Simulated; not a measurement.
The computed numbers are results of PBE+U (U_eff = 6 eV on X's open shell), scalar-relativistic (collinear spin) in a plane-wave PAW code at 420 eV, 6×6×6 k-mesh, Gaussian smearing of 0.05 eV; PAW files: the program's generated set soft_2.

A compound XSe has these computed properties.

```json
{
 "Space group": "P-6m2 (No. 187)",
 "Conventional cell": "a = 4.259 Å, b = 4.259 Å, c = 3.908 Å, α = 90.00°, β = 90.00°, γ = 120.00°",
 "Volume": "30.70 Å³/atom",
 "Band gap": "1.15 eV",
 "Smallest direct gap": "1.15 eV (over both spins)",
 "Magnetic state": "ferromagnetic",
 "Site spin moments": "X 6.91; Se -0.07 μB",
 "Spin moment of the cell": "7.00 μB",
 "Bader charges": "X 1.35; Se -1.35 e",
 "f electrons (orthogonalised atomic orbitals)": "X 7.00",
 "Bulk modulus (Birch–Murnaghan)": "40 GPa",
 "Pressure derivative B0′": "4.2",
 "Shear modulus (Hill)": "21 GPa",
 "Young's modulus": "54 GPa",
 "Poisson's ratio": "0.28",
 "Elastically stable": "yes"
}
```

Sites: X on 1a, Se on 1f.

Which element is X?
A. Pm
B. Tb
C. Sm
D. Eu

D. X is Eu, so the compound is EuSe.

This is a trial structure; measured cells of the compound in the Crystallography Open Database are in space group Fm-3m (rock salt).

For elements this heavy, spin–orbit coupling would shift levels and gaps; it isn't included here. The run wasn't fully tested for a lower electronic state. Site moments are of spin, integrated over atomic spheres. The moments were started parallel, and the real magnetic order may be another.

Cost: 9 of the runs behind this (inputs of 2 atoms) took 17 s to 2 min of wall time each (median 26 s), on 2 threads of Arm Neoverse V1. Of these: PBE+U fixed-volume relaxation (7 runs), 17 to 31 s each; PBE+U elastic-constant run, 2 min. Launch command: `dft run input.yaml --threads 2 --pin off --max-ram 2662MiB --backend cpu --events-out ev --progress --plain --runs-dir out`. This isn't a like-for-like benchmark. The hosts were shared with other jobs. The program was a development build.
